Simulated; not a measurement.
**Formation energy of LaTe (rocksalt structure)**

The computed numbers are results of PBE with spin–orbit coupling (two-component spinors) in a plane-wave PAW code at 420 eV, 10×10×10 k-mesh, Gaussian smearing of 0.05 eV; PAW files: the program's generated set soft_2.

The start was a prototype's sites filled with these elements; the Crystallography Open Database holds the compound in this structure.

It takes space group Fm-3m (No. 225, cubic). Conventional cell: a = 6.487 Å, b = 6.487 Å, c = 6.487 Å, α = 90.00°, β = 90.00°, γ = 90.00°. Around La (site symmetry m-3m) lie 6 Te at 3.24 Å. Around Te (site symmetry m-3m) lie 6 La at 3.24 Å. (Shells end 15 % past the nearest neighbour.)

The elements were computed in their standard states with the same datasets, cutoff and functional. Total energies depend on the potentials used, so only differences within one code and one set of settings carry meaning.

Energy of the relaxed cell (2 atoms, smearing extrapolated to zero): -13241.254 eV. Elements, in eV/atom: La -6255.409, Te -6982.686.

**Question.** What is the formation energy?

**Answer.** [-13241.254 − (1 × -6255.409 + 1 × -6982.686)] / 2 = -1.58 eV/atom, or -152 kJ per mole of atoms.

The value is for 0 K, without zero-point energy. A negative value shows stability against the elements alone, not against other compounds or structures.

With 27 valence electrons in the calculation's cell and no magnetic order, the Kramers pairs of bands, two electrons each, can't all be full or empty: band theory demands a metal. (Only strong correlation, outside this picture, could make a Mott insulator of it.) A formal count (La³⁺, Te²⁻) leaves 1 electron a formula unit beyond the anions' closed shells. It goes into the bands above the anion p states, which fits the metal found.

A run of the calculation behind this (2 atoms in its input, 2 SCF iterations) took 35 s of wall time on 4 threads of Arm Neoverse V2, with a peak memory of 0.92 GiB. Launch command: `dft run input.yaml --threads 4 --pin off --max-ram 8192MiB --backend cpu --events-out ev --progress --plain --runs-dir out`. The host was shared with other jobs. The program was a development build.
